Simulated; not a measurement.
A plane-wave DFT run (scalar-relativistic PAW potentials unless the input names others): input and command.

```yaml
crystal:
  lattice:
    - [6.3131977214, 0.0, 0.0]
    - [-3.1565988607, 5.4673896058, 0.0]
    - [0.0, 0.0, 6.6643107705]
  atoms:
    - { symbol: Ba, position: [0.0, 0.0, 0.5] }
    - { symbol: Ba, position: [0.3333333333, 0.6666666667, 0.0] }
    - { symbol: Ba, position: [0.6666666667, 0.3333333333, 0.0] }
    - { symbol: Te, position: [0.0, 0.0, 0.0] }
basis:
  ecutwfc: 420
kpoints:
  mp_grid: { grid: [10, 10, 6] }
hamiltonian:
  xc: pbe
scf:
  occupations: { method: gaussian, width: 0.1 }
  lower_state_search: light
output:
  forces: true
  eigenvalues: true
  stress: true
```

```bash
dft run input.yaml --threads 1 --pin off --max-ram 2560MiB --backend cpu --events-out ev --progress --plain --runs-dir out
```

Abridged log:
```
Basis set: ecut = 420 eV, 4499 PW (Γ), exchange–correlation on 90×90×90 points (8 copies of the dense FFT grid, shifted against one another)
Bands: 28, of which v1, the nominal top of the filled ones, is band 23 counted from 1 (22 counted from 0)
Symmetry: 24 space group operations
k-points: 56 of 600
SCF iter   1: F=—  HF=-24830.433690 eV  |F-HF|=—  |Δ(HF+E_count)|=         —  Δρ=3.30e-3  dr2=1.46e-1  ethr=1.77e-3  ⟨swp⟩=11.6  Hψ=9748  notcnv=0
SCF iter   2: F=—  HF=-24830.418677 eV  |F-HF|=—  |Δ(HF+E_count)|=   1.50e-2  Δρ=2.21e-3  dr2=6.68e-2  ethr=3.17e-4  ⟨swp⟩=1.3  Hψ=2040  notcnv=0
SCF iter   3: F=—  HF=-24830.407909 eV  |F-HF|=—  |Δ(HF+E_count)|=   1.08e-2  Δρ=6.51e-4  dr2=2.50e-3  ethr=1.45e-4  ⟨swp⟩=2.1  Hψ=1914  notcnv=0
SCF iter   4: F=—  HF=-24830.408111 eV  |F-HF|=—  |Δ(HF+E_count)|=   2.02e-4  Δρ=2.47e-4  dr2=3.21e-4  ethr=5.45e-6  ⟨swp⟩=2.6  Hψ=2447  notcnv=0
SCF iter   5: F=—  HF=-24830.408145 eV  |F-HF|=—  |Δ(HF+E_count)|=   3.43e-5  Δρ=5.72e-5  dr2=1.56e-5  ethr=6.97e-7  ⟨swp⟩=2.4  Hψ=2961  notcnv=0
SCF iter   6: F=—  HF=-24830.408088 eV  |F-HF|=—  |Δ(HF+E_count)|=   5.71e-5  Δρ=1.86e-5  dr2=1.62e-6  ethr=3.39e-8  ⟨swp⟩=2.1  Hψ=2894  notcnv=0
SCF iter   7: F=—  HF=-24830.408088 eV  |F-HF|=—  |Δ(HF+E_count)|=   3.89e-7  Δρ=5.38e-6  dr2=1.49e-7  ethr=3.53e-9  ⟨swp⟩=2.3  Hψ=2361  notcnv=0
SCF iter   8: F=-24830.408088 eV  HF=-24830.408088 eV  |F-HF|=3.19e-9  |Δ(HF+E_count)|=   2.93e-8  Δρ=1.57e-6  dr2=1.44e-8  ethr=2.17e-10  ⟨swp⟩=8.3  Hψ=8586  notcnv=0
SCF 1 converged in 8 iterations: F = -24830.408088 eV  dr2 = 1.44e-8
SCF converged after 8 iterations
Free energy (F): -24830.408088 eV
Harris-Foulkes:  -24830.408088 eV  (|F-HF|=3.19e-9)
Internal energy: -24830.347393 eV  (E = F + TS)
E sigma→0 (E₀):  -24830.377740 eV
Entropy (-TS):   -0.060695 eV (-15.174 meV/atom)
Fermi energy:    6.191205 eV
--- Forces (eV/Å), atoms counted from 1 ---
  atom   1  Ba     0.00000000     0.00000000     0.00000000
  atom   2  Ba     0.00000000     0.00000000     0.00000000
  atom   3  Ba     0.00000000     0.00000000     0.00000000
  atom   4  Te     0.00000000     0.00000000     0.00000000
--- Stress (GPa, compression-positive) ---
        0.005857       0.000000       0.000000
        0.000000       0.005857       0.000000
        0.000000       0.000000       0.010082
  P = ⅓ Tr σ = 0.0073 GPa (0.073 kbar)
```

Apart from outputs, empty bands and the relaxation, which only the reference makes, the input differs from a reference run on usual settings in scf.lower_state_search: not typed → "light"; kpoints.mp_grid.grid: [12, 12, 8] → [10, 10, 6]. The reference, at the same geometry, ended its own course with pressure -0.01 GPa, largest force 0.000 eV/Å, no gap on the mesh. This run converged in 8 SCF iterations with an energy at zero smearing 0.04 meV/atom below the reference's, pressure 0.01 GPa, largest force 0.000 eV/Å, no gap on the mesh. Its k mesh is looser than usual, yet energy, pressure and forces hardly moved.

Time: 13 s on 1 thread of Intel(R) Xeon(R) 6975P-C (Granite Rapids), with other jobs on the host, peak memory 0.65 GiB.